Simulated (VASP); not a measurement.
Here is a VASP 6.6.1 calculation.

File POSCAR:

```
CaF2
1.0
    3.5855300000      0.0000000000      0.0000000000
   -1.7927700000      3.1051600000      0.0000000000
    0.0000000000      0.0000000000      4.3060900000
Ca F
1 2
Direct
    0.0000000000      0.0000000000      0.0000000000
    0.3333300000      0.6666700000      0.7766100000
    0.6666700000      0.3333300000      0.2233900000
```

INCAR.step1

```
  PREC = Accurate
  ENCUT = 900
  EDIFF = 1E-7
  ISMEAR = -1
  SIGMA = 0.05
  LREAL = False
  LASPH = True
  NELM = 100
  ALGO = Normal
  ISIF = 2
  LWAVE = False
  LCHARG = True
  GGA = PE
```

KPOINTS.step1

```
regular mesh
0
Gamma
  9 9 6
```

File INCAR.step2:

```
  PREC = Accurate
  ENCUT = 900
  EDIFF = 1E-7
  ISMEAR = 0
  SIGMA = 0.05
  LREAL = False
  LASPH = True
  NELM = 100
  ALGO = Normal
  ISIF = 2
  LWAVE = False
  LCHARG = False
  GGA = PE
  ICHARG = 11
```

Contents of KPOINTS.step2:

```
path GMKGALHA,LM,KH
20
line-mode
reciprocal
 0.0000000000  0.0000000000  0.0000000000  G
 0.5000000000  0.0000000000  0.0000000000  M

 0.5000000000  0.0000000000  0.0000000000  M
 0.3333333333  0.3333333333  0.0000000000  K

 0.3333333333  0.3333333333  0.0000000000  K
 0.0000000000  0.0000000000  0.0000000000  G

 0.0000000000  0.0000000000  0.0000000000  G
 0.0000000000  0.0000000000  0.5000000000  A

 0.0000000000  0.0000000000  0.5000000000  A
 0.5000000000  0.0000000000  0.5000000000  L

 0.5000000000  0.0000000000  0.5000000000  L
 0.3333333333  0.3333333333  0.5000000000  H

 0.3333333333  0.3333333333  0.5000000000  H
 0.0000000000  0.0000000000  0.5000000000  A

 0.5000000000  0.0000000000  0.5000000000  L
 0.5000000000  0.0000000000  0.0000000000  M

 0.3333333333  0.3333333333  0.0000000000  K
 0.3333333333  0.3333333333  0.5000000000  H
```

Potentials or basis: VASP PAW PBE potentials, release 64 (Ca_sv_GW, F_GW).

Launch:

```bash
$ cat potpaw_PBE.64/Ca_sv_GW/POTCAR potpaw_PBE.64/F_GW/POTCAR > POTCAR
$ cp INCAR.step1 INCAR
$ cp KPOINTS.step1 KPOINTS
$ mpirun -np 1 vasp_std > vasp.out
$ cp INCAR.step2 INCAR
$ cp KPOINTS.step2 KPOINTS
$ mpirun -np 1 vasp_std > vasp.out
```

Question: Predict the band gap along the path.

Answer: 6.58 eV, direct.

Question: Predict the band gap on the k mesh.

Answer: 6.58 eV, direct.

Levels at the corners of the path, in eV from the valence-band top:
| point | band 9 | band 10 | band 11 | band 12 | band 13 | band 14 | band 15 | band 16 |
| --- | --- | --- | --- | --- | --- | --- | --- | --- |
| Γ | -1.60 | -0.36 | -0.36 | 0.00 | 6.58 | 9.30 | 9.30 | 9.54 |
| M | -0.89 | -0.89 | -0.65 | -0.58 | 8.01 | 8.53 | 10.15 | 10.38 |
| M | -0.89 | -0.89 | -0.65 | -0.58 | 8.01 | 8.53 | 10.15 | 10.38 |
| K | -1.16 | -0.66 | -0.66 | -0.39 | 8.03 | 9.03 | 9.03 | 10.62 |
| K | -1.16 | -0.66 | -0.66 | -0.39 | 8.03 | 9.03 | 9.03 | 10.62 |
| Γ | -1.60 | -0.36 | -0.36 | 0.00 | 6.58 | 9.30 | 9.30 | 9.54 |
| Γ | -1.60 | -0.36 | -0.36 | 0.00 | 6.58 | 9.30 | 9.30 | 9.54 |
| A | -1.16 | -0.86 | -0.48 | -0.48 | 9.08 | 9.09 | 9.09 | 9.82 |
| A | -1.16 | -0.86 | -0.48 | -0.48 | 9.08 | 9.09 | 9.09 | 9.82 |
| L | -1.12 | -0.75 | -0.36 | -0.15 | 8.53 | 9.63 | 10.01 | 10.26 |
| L | -1.12 | -0.75 | -0.36 | -0.15 | 8.53 | 9.63 | 10.01 | 10.26 |
| H | -1.30 | -0.72 | -0.34 | -0.34 | 9.20 | 9.20 | 9.71 | 10.63 |
| H | -1.30 | -0.72 | -0.34 | -0.34 | 9.20 | 9.20 | 9.71 | 10.63 |
| A | -1.16 | -0.86 | -0.48 | -0.48 | 9.08 | 9.09 | 9.09 | 9.82 |
| L | -1.12 | -0.75 | -0.36 | -0.15 | 8.53 | 9.63 | 10.01 | 10.26 |
| M | -0.89 | -0.89 | -0.65 | -0.58 | 8.01 | 8.53 | 10.15 | 10.38 |
| K | -1.16 | -0.66 | -0.66 | -0.39 | 8.03 | 9.03 | 9.03 | 10.62 |
| H | -1.30 | -0.72 | -0.34 | -0.34 | 9.20 | 9.20 | 9.71 | 10.63 |

Caveat: the log is that of the step along the path at fixed density, whose energy, stress, charges and moments have no meaning.

Time and hardware: the PBE band structure behind this (3 atoms in its input) took 13 min of wall time on one MPI rank of AMD EPYC 7571. The host was shared with other jobs, which can slow a run.
